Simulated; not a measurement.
The calculation used DFT PBE, scalar-relativistic, plane waves, PAW. Settings: cutoff 420 eV, Γ-centred meshes spaced at most about 0.3 Å⁻¹, and about 0.25 Å⁻¹ or finer for metals (2π included), Gaussian smearing. No spin polarisation.

All energies are static (0 K, no zero-point motion).

Two relaxed structures of HfAl3O4:

A.

```yaml
crystal:
  lattice:
    - [-2.79689, 2.79689, 2.79689]
    - [2.79689, -2.79689, 2.79689]
    - [2.79689, 2.79689, -2.79689]
  atoms:
    - { symbol: Hf, position: [0.00000, 0.00000, 0.00000] }
    - { symbol: Al, position: [0.00000, 0.50000, 0.50000] }
    - { symbol: Al, position: [0.50000, 0.00000, 0.50000] }
    - { symbol: Al, position: [0.50000, 0.50000, 0.00000] }
    - { symbol: O, position: [0.50000, 0.50000, 0.50000] }
    - { symbol: O, position: [0.00000, 0.00000, 0.50000] }
    - { symbol: O, position: [0.00000, 0.50000, 0.00000] }
    - { symbol: O, position: [0.50000, 0.00000, 0.00000] }
```

B.

```yaml
crystal:
  lattice:
    - [5.99712, 0.00000, 0.00000]
    - [0.00000, 5.99712, 0.00000]
    - [0.00000, 0.00000, 5.99712]
  atoms:
    - { symbol: Hf, position: [0.00000, 0.00000, 0.00000] }
    - { symbol: Al, position: [0.00000, 0.00000, 0.50000] }
    - { symbol: Al, position: [0.00000, 0.50000, 0.00000] }
    - { symbol: Al, position: [0.50000, 0.00000, 0.00000] }
    - { symbol: O, position: [0.81151, 0.81151, 0.18849] }
    - { symbol: O, position: [0.81151, 0.18849, 0.81151] }
    - { symbol: O, position: [0.18849, 0.81151, 0.81151] }
    - { symbol: O, position: [0.18849, 0.18849, 0.18849] }
```

Problem. Which would you expect to be lower, and how large is the difference?

Solution. B is lower, by 67 meV/atom. A has Hf and Al ordered on caesium chloride sites, space group Im-3m (No. 229), 10.9 Å³/atom and no gap on its mesh; B has space group P-43m (No. 215), 27.0 Å³/atom and no gap. Counting O atoms around Al and Hf (those within 1.25 times the shortest such distance or 1.15 times the sum of covalent radii; the shortest distance is added where it is long for a bond), A has Hf 8, Al 8 from 2.4 Å and B has Hf 4, Al 4 from 2.5 Å. The lower one is the more open, so pressure narrows the difference. Both come from invented guesses.

Spin–orbit coupling, which can matter for Hf, is left out. In Im-3m, P-43m an odd number of electrons in the primitive cell allows no gap without spin; a larger cell or a magnetic state could open one. A magnetic state wasn't ruled out in cells without spin, among them Im-3m, P-43m. Cells relaxed within their symmetry can be saddle points.
